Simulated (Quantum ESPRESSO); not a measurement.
HfGe: zone-centre phonons under several settings

```
Hf Ge
1.0
     3.59577    0.00000    0.00000
     0.00000    3.59577    0.00000
     0.00000    0.00000    3.59577
Hf Ge
1 1
Direct
  0.00000 0.00000 0.00000
  0.50000 0.50000 0.50000
```

The cell was built by a generator and needn't be a form met in nature.

All runs used Quantum ESPRESSO 7.5; k mesh 5 × 5 × 5; relaxed cell; no spin polarisation; cutoff 612 eV; occupations cold, width 0.2 eV.

| level | potentials | volume (Å³/atom) | pressure (GPa) | lowest optical mode without the field (cm⁻¹) |
| --- | --- | --- | --- | --- |
| LDA | GBRV 1.5 LDA | 17.67 | -0.3 | 146 |
| PBE | GBRV 1.5 PBE | 18.87 | -0.2 | 135 |
| PBEsol | GBRV 1.5 PBEsol | ? | -0.2 | ? |
| WC | GBRV 1.5 PBE | 18.24 | -0.3 | 141 |
| AM05 | GBRV 1.5 PBE | 18.08 | -0.3 | 147 |

What stands in the row left open?

Volume 18.16 Å³/atom; lowest optical mode without the field 142 cm⁻¹.

Caveats: the mesh is thin for the phonons of a metal; the volume moved by over 15 % at a fixed basis, so the end points are rough; the potentials were made for another functional, which shifts forces and pressure (some runs).

For the row left open. Caveat: the k mesh is coarse; the mesh is thin for the phonons of a metal; the volume moved by over 15 % at a fixed basis, so the end points are rough.

Wall times: PBE phonon run, 3.3 min; LDA phonon run, 3.5 min; AM05 phonon run, 3.5 min; PBEsol phonon run, 3.6 min; WC phonon run, 3.6 min. They ran on one thread of Arm Neoverse V1. The times give a sense of scale, and aren't a controlled comparison. The hosts were shared with other jobs, which can slow a run.
